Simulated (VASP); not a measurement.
# MgS: kinetic-energy density

MgS, Fm-3m (no. 225), 2 atoms in the cell. PBE; PAW potentials S, Mg (PBE set).

## Input

INCAR:
```
ALGO     = Normal         # electronic algorithm
EDIFF    = 1E-7           # SCF threshold, eV
ENCUT    = 520            # plane-wave cutoff, eV
ISIF     = 2              # what is computed and relaxed
ISMEAR   = 0              # smearing method
LASPH    = True           # aspherical terms in the spheres
LCHARG   = True           # write CHGCAR
LREAL    = False          # projectors in reciprocal space
LTAU     = True         
LWAVE    = False          # write WAVECAR
NELM     = 100            # most SCF steps
PREC     = Accurate       # precision mode
SIGMA    = 0.02           # smearing width, eV
```

KPOINTS:
```
k-points
0
Gamma
  7 7 7
```

POSCAR:
```
MgS
1.0
    0.0000000000      2.6016500000      2.6016500000
    2.6016500000      0.0000000000      2.6016500000
    2.6016500000      2.6016500000      0.0000000000
S Mg
1 1
Direct
    0.5000000000      0.5000000000      0.5000000000
    0.0000000000      0.0000000000      0.0000000000
```

Commands:
```
cat potpaw_PBE.64/S/POTCAR potpaw_PBE.64/Mg/POTCAR > POTCAR
mpirun -np 1 vasp_std > vasp.out
```

## Result

- Kinetic energy of the pseudo orbitals (eV): 133.99

VASP 6.6.1 took 6.1 s on 1 core (Intel Xeon Platinum 8488C (Sapphire Rapids)), a shared host.
